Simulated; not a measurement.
Relaxed sheet of LaN:

```yaml
crystal:
  lattice:
    - [4.02486, 0.00000, 0.00000]
    - [-2.01243, 3.48563, 0.00000]
    - [0.00000, 0.00000, 28.00000]
  periodic: [true, true, false]
  atoms:
    - { symbol: La, position: [0.33333, 0.66667, 0.49855] }
    - { symbol: N, position: [0.66667, 0.33333, 0.50145] }
```

Computed with DFT PBE+D3(BJ), scalar-relativistic, plane waves, PAW. Settings: cutoff 420 eV, Γ-centred mesh 12×12×1 on the computed 2-atom cell, Gaussian smearing of 0.10 eV; no spin polarisation. No periodic images along c.

Atoms relax at each strain; gaps are the least on the k mesh and, where one was run, the band path; stress is positive in compression; a small gap beside an unstrained semimetal counts as not resolved, since a crossing can lie between the k points. Unstrained, the gap is none (metal or semimetal) and the thickness 0.081 Å.

(1) How does it respond to strain along x (y held)?

Spin-orbit coupling is left out, which matters for the bands of heavy elements. Empty f levels come out too low without a Hubbard U and can form the conduction band's edge or flat bands above it. The sheet is a generated trial structure of the honeycomb type, which may not exist.

Answers

(1) 
```tsv
strain (%)	ΔE (meV/cell)	σxx (N/m)	σyy (N/m)	gap	thickness (Å)
-2	6.9	0.80	0.60	none (metal or semimetal)	0.171
+2	8.2	-1.05	-0.83	none (metal or semimetal)	0.005
+5	56.4	-2.66	-2.05	none (metal or semimetal)	0.001
```

The stresses at ±2 % give C11 = 46 N/m along the strain and C12 = 36 N/m across it. The energy's curvature, (ΔE₊ + ΔE₋)/(ε²·A) with A = 14.03 Å², gives 43 N/m for C11.

Wall time of the runs with 2 atoms in the input, where recorded: PBE+D3(BJ) cell relaxation, 38 s; PBE+D3(BJ) relaxation (3 runs), 42 to 85 s each. They ran on 2 threads of Arm Neoverse V2. Launch command: `dft run input.yaml --threads 2 --pin off --max-ram 4096MiB --backend cpu --events-out ev --progress --plain --runs-dir out`. Each time covers all that its run computed. The hosts were shared, and the program was a development build.
